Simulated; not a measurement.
The system is ZnP.

```
Zn P
1.0
     3.41939    0.00000    0.00000
     0.00000    3.41939    0.00000
     0.00000    0.00000    3.41939
Zn P
1 1
Cartesian
  0.0000 0.0000 0.0000
  1.7097 1.7097 1.7097
```

The cell was built by a generator and needn't be a form met in nature.

| Property | Result |
| --- | --- |
| Program | unnamed code |
| Task | relaxation of cell and atoms |
| Functional | PBE |
| Potentials or basis | built-in PAW |
| Cutoff | 420 eV (not typed: the program's choice for these potentials) |
| k mesh | 8 × 8 × 8 |
| Occupations | fermi-dirac, width 0.05 eV |
| Spin | no spin polarisation |

At the start: volume 19.99 Å³/atom.

Problem. How do energy, volume and symmetry change on relaxing?

Solution. It ends after 6 steps and the volume is 15.64 Å³/atom (-21.7 %); space group Pm-3m (No. 221, to 0.05 Å).

Step by step:
| step | energy change (eV) | largest force (eV/Å) | volume (Å³) |
| --- | --- | --- | --- |
| 1 | 0.0000 | 0.0000 | 39.98 |
| 2 | -0.3375 | 0.0000 | 34.41 |
| 3 | -0.3772 | 0.0000 | 29.45 |
| 4 | -0.4078 | 0.0000 | 31.36 |
| 5 | -0.4079 | 0.0000 | 31.29 |
| 6 | -0.4057 | 0.0000 | 31.29 |

Final structure:
```
Zn P
1.0
     3.15100    0.00000    0.00000
     0.00000    3.15100    0.00000
     0.00000    0.00000    3.15100
Zn P
1 1
Direct
  0.00000 0.00000 0.00000
  0.50000 0.50000 0.50000
```

Caveat: the volume moved by over 15 %; the plane-wave basis is chosen anew once the cell has moved, so the energies of steps on either side of that aren't comparable.

Run time: the PBE cell relaxation behind this (2 atoms in its input) took 3.9 s (wall time) on 2 threads of Arm Neoverse V2, with a peak memory of 0.3 GiB. Launch command: `dft run input.yaml --threads 2 --pin off --max-ram 5632MiB --backend cpu --events-out ev --progress --plain --runs-dir out`. The host was shared with other jobs. The program was a development build.
